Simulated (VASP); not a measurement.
# Li2S in VASP: one cell, several levels of theory

Li2S built on the antifluorite prototype, under -2.5 % biaxial strain in x and y, free along z is computed at one geometry. Runs: PBE, r2SCAN. The results are then set beside those of the unnamed code for the same cell.

The runs shown are made with VASP 6.6.1. PAW datasets, plane waves. No spin polarisation and no zero-point or thermal motion.

### Step 1. The system as given

The cell comes from an earlier relaxation with r2SCAN in another program, then strained, with the atoms relaxed again.

Space group I4/mmm (No. 139), tetragonal; a = 3.923 Å, c = 5.759 Å in the conventional setting, 14.77 Å³ an atom. Near S stand 8 Li at 2.43 Å; near Li stand 4 S at 2.43 Å and 4 Li at 2.77 Å.

Structure file:

```xyz
3
Lattice="0.0000 2.7742 2.8796 2.7742 0.0000 2.8796 2.7742 2.7742 0.0000" Properties=species:S:1:pos:R:3 pbc="T T T"
S     0.0000    0.0000    0.0000
Li    1.3871    1.3871    1.4398
Li    4.1612    4.1612    4.3194
```

### Step 2. PBE

The input, INCAR:

```
ENCUT = 520.000000
SIGMA = 0.020000
EDIFF = 1.00e-07
GGA = PE
PREC = Accurate
IBRION = -1
ISIF = 2
ISMEAR = -1
NBANDS = 13
NELM = 120
NSW = 0
LASPH = .TRUE.
LCHARG = .TRUE.
LELF = .TRUE.
LWAVE = .FALSE.
LREAL = .FALSE.
```

The input, KPOINTS:

```
KPOINTS created by Atomic Simulation Environment
0
Gamma
8 8 8
0 0 0
```

The input, KPOINTS_OPT:

```
special points
7
Reciprocal
0.0000000000 0.0000000000 0.0000000000 1
0.5000000000 0.0000000000 0.5000000000 1
0.6250000000 0.2500000000 0.6250000000 1
0.3750000000 0.3750000000 0.7500000000 1
0.5000000000 0.5000000000 0.5000000000 1
0.5000000000 0.2500000000 0.7500000000 1
0.0000000000 0.5000000000 0.5000000000 1
```

The input, POSCAR:

```
S  Li
 1.0000000000000000
     0.0000000000000000    2.7741618611000001    2.8795675376999998
     2.7741618611000001    0.0000000000000000    2.8795675376999998
     2.7741618611000001    2.7741618611000001    0.0000000000000000
 S   Li
   1   2
Cartesian
  0.0000000000000000  0.0000000000000000  0.0000000000000000
  1.3870809305500000  1.3870809305500000  1.4397837688499999
  4.1612427916500003  4.1612427916500003  4.3193513065499998
```

The run uses the recommended PBE PAW datasets (12 valence electrons a neutral cell).

Launch:

```sh
> mpirun -np 1 vasp_std
```

Standard output, without the iteration lines:

```text
POSCAR found type information on POSCAR S Li
 POSCAR found :  2 types and       3 ions
 LDA part: xc-table for (Slater+PW92), standard interpolation
 POSCAR, INCAR and KPOINTS ok, starting setup
 FFT: planning ... GRIDC
 FFT: planning ... GRID_SOFT
 FFT: planning ... GRID
 WAVECAR not read
 entering main loop
 Start KPOINTS_OPT (optional k-point list driver)
k-point batch [1-7\7]
```

OSZICAR:

```text
N       E                     dE             d eps       ncg     rms          rms(c)
DAV:   1     0.469754303141E+02    0.46975E+02   -0.54079E+03  1534   0.914E+02
DAV:   2    -0.488168468413E+01   -0.51857E+02   -0.48711E+02  1871   0.192E+02
DAV:   3    -0.121049332499E+02   -0.72232E+01   -0.71742E+01  2939   0.476E+01
DAV:   4    -0.122694579166E+02   -0.16452E+00   -0.16448E+00  2043   0.983E+00
DAV:   5    -0.122724255983E+02   -0.29677E-02   -0.29676E-02  2454   0.112E+00    0.397E+00
DAV:   6    -0.119800517845E+02    0.29237E+00   -0.48353E-01  1845   0.280E+00    0.299E+00
DAV:   7    -0.119635909849E+02    0.16461E-01   -0.13848E-01  2163   0.167E+00    0.185E+00
DAV:   8    -0.119740917405E+02   -0.10501E-01   -0.27832E-02  1954   0.913E-01    0.773E-01
DAV:   9    -0.119735667405E+02    0.52500E-03   -0.94362E-04  2109   0.181E-01    0.467E-01
DAV:  10    -0.119737173224E+02   -0.15058E-03   -0.13056E-03  1744   0.180E-01    0.269E-01
DAV:  11    -0.119737030667E+02    0.14256E-04   -0.77771E-05  2158   0.594E-02    0.949E-02
DAV:  12    -0.119737054326E+02   -0.23660E-05   -0.22293E-06  1959   0.117E-02    0.703E-02
DAV:  13    -0.119737070387E+02   -0.16060E-05   -0.94060E-06  1934   0.155E-02    0.522E-03
DAV:  14    -0.119737069852E+02    0.53477E-07   -0.50434E-07  2025   0.572E-03
   1 F= -.11973707E+02 E0= -.11973707E+02  d E =-.862686E-11
       N       E                     dE             ncg
DAV:   1     0.955770050985E+03   -0.37557E+04      182
DAV:   2     0.581016734914E+03   -0.37475E+03      212
DAV:   3     0.530932548411E+03   -0.50084E+02      359
DAV:   4     0.530011372393E+03   -0.92118E+00      230
DAV:   5     0.529984744474E+03   -0.26628E-01      285
DAV:   6     0.529984491358E+03   -0.25312E-03      243
DAV:   7     0.529984479291E+03   -0.12067E-04      293
DAV:   8     0.529984479137E+03   -0.15354E-06      246
DAV:   9     0.529984479131E+03   -0.58767E-08      248
```

The lines after F= are the extra pass for the points of KPOINTS_OPT, at fixed density; their E is not a total energy.

OUTCAR, selected sections:

```text
k-points           NKPTS =     59   k-points in BZ     NKDIM =     59   number of bands    NBANDS=     13

   NELECT =      12.0000    total number of electrons

   dimension x,y,z NGX =    30 NGY =   30 NGZ =   30
   dimension x,y,z NGXF=    60 NGYF=   60 NGZF=   60

  energy-cutoff  :      520.00
  volume of cell :       44.32
      direct lattice vectors                 reciprocal lattice vectors
     0.000000000  2.774161861  2.879567538    -0.180234617  0.180234617  0.173637185
     2.774161861  0.000000000  2.879567538     0.180234617 -0.180234617  0.173637185
     2.774161861  2.774161861  0.000000000     0.180234617  0.180234617 -0.173637185

 k-points in reciprocal lattice and weights: KPOINTS created by Atomic Simulation Env
   0.00000000  0.00000000  0.00000000       0.002
   0.12500000  0.00000000  0.00000000       0.016
   0.25000000  0.00000000  0.00000000       0.016
   0.37500000  0.00000000  0.00000000       0.016
   0.50000000  0.00000000  0.00000000       0.008
   0.12500000  0.12500000  0.00000000       0.004
   0.25000000  0.12500000  0.00000000       0.016
   0.37500000  0.12500000  0.00000000       0.016
[... 51 more k-points ...]

 E-fermi :   2.1761

 k-point     1 :       0.0000    0.0000    0.0000
  band No.  band energies     occupation
      1     -42.3783      2.00000
      2     -42.3273      2.00000
      3      -9.4042      2.00000
      4       1.6452      2.00000
      5       1.7790      2.00000
      6       1.7790      2.00000
      7       6.2285      0.00000
      8       7.9437      0.00000
      9       7.9437      0.00000
     10       8.0703      0.00000
     11      12.6935      0.00000
     12      13.3404      0.00000
     13      13.8033      0.00000

 k-point     2 :       0.1250    0.0000    0.0000
  band No.  band energies     occupation
      1     -42.3762      2.00000
      2     -42.3291      2.00000
      3      -9.3436      2.00000
      4       1.1077      2.00000
      5       1.5890      2.00000
      6       1.6958      2.00000
      7       6.6571      0.00000
      8       8.2001      0.00000
      9       8.2051      0.00000
     10       8.4253      0.00000
     11      11.8103      0.00000
     12      12.2943      0.00000
     13      14.5141      0.00000

 k-point     3 :       0.2500    0.0000    0.0000
  band No.  band energies     occupation
      1     -42.3703      2.00000
      2     -42.3342      2.00000
      3      -9.1873      2.00000
      4      -0.0292      2.00000
      5       1.3597      2.00000
      6       1.5166      2.00000
      7       7.3007      0.00000
      8       8.4787      0.00000
      9       8.6133      0.00000
     10       9.3294      0.00000
     11      11.6301      0.00000
     12      11.7705      0.00000
     13      15.0631      0.00000

 k-point     4 :       0.3750    0.0000    0.0000
  band No.  band energies     occupation
      1     -42.3616      2.00000
      2     -42.3421      2.00000
      3      -9.0143      2.00000
      4      -0.9377      2.00000
      5       1.1640      2.00000
      6       1.3614      2.00000
      7       7.7644      0.00000
      8       8.3716      0.00000
      9       8.5882      0.00000
     10      10.0921      0.00000
     11      12.7338      0.00000
     12      12.9043      0.00000
     13      15.6616      0.00000

 k-point     5 :       0.5000    0.0000    0.0000
  band No.  band energies     occupation
      1     -42.3517      2.00000
      2     -42.3517      2.00000
      3      -8.9367      2.00000
      4      -1.2780      2.00000
      5       1.0898      2.00000
      6       1.3028      2.00000
      7       7.8755      0.00000
      8       8.3546      0.00000
      9       8.4833      0.00000
     10      10.3613      0.00000
     11      14.6617      0.00000
     12      14.7928      0.00000
     13      14.9996      0.00000

 k-point     6 :       0.1250    0.1250    0.0000
  band No.  band energies     occupation
      1     -42.3762      2.00000
      2     -42.3290      2.00000
      3      -9.3302      2.00000
      4       1.1612      2.00000
      5       1.5070      2.00000
      6       1.5070      2.00000
      7       6.7335      0.00000
      8       8.2056      0.00000
      9       8.4819      0.00000
     10       8.4819      0.00000
     11      10.7681      0.00000
     12      13.5830      0.00000
     13      15.1771      0.00000

 k-point     7 :       0.2500    0.1250    0.0000
  band No.  band energies     occupation
      1     -42.3723      2.00000
      2     -42.3323      2.00000
      3      -9.2113      2.00000
      4       0.3334      2.00000
      5       1.2696      2.00000
      6       1.3169      2.00000
      7       7.1572      0.00000
      8       8.5382      0.00000
      9       8.9184      0.00000
     10       9.0182      0.00000
     11      10.7121      0.00000
     12      13.1729      0.00000
     13      15.5283      0.00000

 k-point     8 :       0.3750    0.1250    0.0000
  band No.  band energies     occupation
      1     -42.3653      2.00000
      2     -42.3386      2.00000
      3      -9.0429      2.00000
      4      -0.6017      2.00000
      5       1.0545      2.00000
      6       1.1246      2.00000
      7       7.5828      0.00000
      8       8.5082      0.00000
      9       9.1672      0.00000
     10       9.7363      0.00000
     11      11.8589      0.00000
     12      13.6512      0.00000
     13      15.7497      0.00000

 k-point     9 :       0.5000    0.1250    0.0000
  band No.  band energies     occupation
      1     -42.3564      2.00000
      2     -42.3469      2.00000
      3      -8.9245      2.00000
      4      -1.1298      2.00000
      5       0.8174      2.00000
      6       1.1336      2.00000
      7       7.8362      0.00000
      8       8.4846      0.00000
      9       8.9822      0.00000
     10      10.6031      0.00000
     11      13.1703      0.00000
     12      14.4133      0.00000
     13      15.3360      0.00000

 k-point    10 :      -0.3750    0.1250    0.0000
  band No.  band energies     occupation
      1     -42.3563      2.00000
      2     -42.3471      2.00000
      3      -8.9418      2.00000
      4      -1.0488      2.00000
      5       0.7191      2.00000
      6       1.2867      2.00000
      7       8.1096      0.00000
      8       8.3534      0.00000
      9       8.9302      0.00000
     10      10.3620      0.00000
     11      12.1855      0.00000
     12      14.4893      0.00000
     13      15.4724      0.00000

 k-point    11 :      -0.2500    0.1250    0.0000
  band No.  band energies     occupation
      1     -42.3653      2.00000
      2     -42.3387      2.00000
      3      -9.0813      2.00000
      4      -0.3940      2.00000
      5       0.8118      2.00000
      6       1.5149      2.00000
      7       7.8203      0.00000
      8       8.5845      0.00000
      9       8.9790      0.00000
     10       9.4450      0.00000
     11      10.7685      0.00000
     12      13.7193      0.00000
     13      15.6326      0.00000

 k-point    12 :      -0.1250    0.1250    0.0000
  band No.  band energies     occupation
      1     -42.3723      2.00000
      2     -42.3324      2.00000
      3      -9.2459      2.00000
      4       0.5264      2.00000
      5       1.1218      2.00000
      6       1.6953      2.00000
      7       7.1657      0.00000
      8       8.5061      0.00000
      9       8.5771      0.00000
     10       8.7909      0.00000
     11      11.0021      0.00000
     12      12.6531      0.00000
     13      14.9582      0.00000

 k-point    13 :       0.2500    0.2500    0.0000
  band No.  band energies     occupation
      1     -42.3711      2.00000
      2     -42.3332      2.00000
      3      -9.1423      2.00000
      4       0.2993      2.00000
      5       0.9636      2.00000
      6       0.9636      2.00000
      7       6.6002      0.00000
      8       8.5465      0.00000
      9       9.8148      0.00000
     10       9.8148      0.00000
     11      10.6831      0.00000
     12      14.2843      0.00000
     13      16.6203      0.00000

 k-point    14 :       0.3750    0.2500    0.0000
  band No.  band energies     occupation
      1     -42.3668      2.00000
      2     -42.3368      2.00000
      3      -9.0128      2.00000
      4      -0.2720      2.00000
      5       0.6766      2.00000
      6       0.7735      2.00000
      7       6.4630      0.00000
      8       9.0178      0.00000
      9      10.0194      0.00000
     10      10.3525      0.00000
     11      12.0695      0.00000
     12      14.6900      0.00000
     13      16.6361      0.00000

[... the tables of k-points 15 to 59 left out ...]

  Total        0.7822753      0.7822753      0.0709465      0.0000000      0.0000000      0.0000000
  in kB       28.2780439     28.2780439      2.5646053      0.0000000      0.0000000      0.0000000
  external PRESSURE =      19.7068977 kB  Pullay stress =       0.0000000 kB

 POSITION                                       TOTAL-FORCE (eV/Angst)
 -----------------------------------------------------------------------------------
      0.00000      0.00000      0.00000         0.000000      0.000000      0.000000
      1.38708      1.38708      1.43978         0.000000      0.000000     -0.000000
      4.16124      4.16124      4.31935        -0.000000     -0.000000      0.000000
 -----------------------------------------------------------------------------------
    total drift:                                0.000000     -0.000000      0.000000

  FREE ENERGIE OF THE ION-ELECTRON SYSTEM (eV)
  ---------------------------------------------------
  free  energy   TOTEN  =       -11.9737069852 eV

  energy  without entropy=      -11.9737069852  energy(sigma->0) =      -11.97370699
```

Hardware: 1 MPI rank of Intel Xeon Platinum 8488C, shared host.

The levels at the points of KPOINTS_OPT are read from vasprun.xml.

Band energies at the special points (eV, zero at the top of v, the last band that the electrons fill by count):

```tsv
point	v−1	v	c	c+1
Γ	0.00	0.00	4.45	6.16
X	-1.61	-1.61	3.26	7.11
U	-2.05	-1.33	4.49	8.07
K	-2.18	-1.14	4.72	8.33
L	-0.69	-0.48	6.10	6.58
W	-1.91	-1.87	5.56	7.58
```

Gap with PBE: 3.26 eV, valence top at Γ, conduction bottom at X. Least direct gap: 4.45 eV. Pressure: 1.97 GPa; the forces vanish within 0.01 eV/Å.

Axes a, b and c in the maps are those of this run's conventional cell (a, b, c = 3.923, 3.923, 5.759 Å).

Density in a lattice plane of the grid's cell (edges 3.92 and 5.76 Å, at 0.000 of the third edge), which holds S and Li.

Ten even steps from '0' (-0.32 e/Å³) to '9' (10.78 e/Å³):
```
0011000000000110
1110000000000011
0000000000000000
0000000343000000
0000001595100000
0000000242000000
0000000000000000
0000000000000000
0000000000000000
0000000000000000
0000000000000000
0000000000000000
0000000000000000
0000000242000000
0000001595100000
0000000343000000
0000000000000000
1110000000000011
0011000000000110
0011000000000110
```
Columns run along the first of these edges and rows up along the second, over one cell in 16 and 20 even steps from the bottom left corner. Atoms in the plane (fractional): S at (0.00, 0.00), Li at (0.50, 0.75), Li at (0.50, 0.25).

ELF in the same plane.

Ten even steps from '0' (0.01) to '9' (0.93):
```
4689985101589986
8899862000268998
9998720010027899
8887302797203788
7664004999400466
3321002797200123
1000000010000000
0000000000000000
0000000000000000
0000000000000000
0000000000000000
0000000000000000
1000000010000000
3321002797200123
7664004999400466
8887302797203788
9998720010027899
8899862000268998
4689985101589986
1479985202589974
```
Columns run along the first of these edges and rows up along the second, over one cell in 16 and 20 even steps from the bottom left corner. Atoms in the plane (fractional): S at (0.00, 0.00), Li at (0.50, 0.75), Li at (0.50, 0.25).

Both are smooth fields of the valence electrons: close to the nuclei they are not physical.

Outside the cores ELF peaks at 0.87 in the shell around S, 0.9 Å from S.

(Continued in part 2 of 2.)

Wall-clock times with 3 atoms in the input: PBE single point, 52 s; r2SCAN single point, 2.1 min. They ran on one MPI rank of Intel Xeon Platinum 8488C. This isn't a like-for-like benchmark. The machines were shared, so the times are rough.
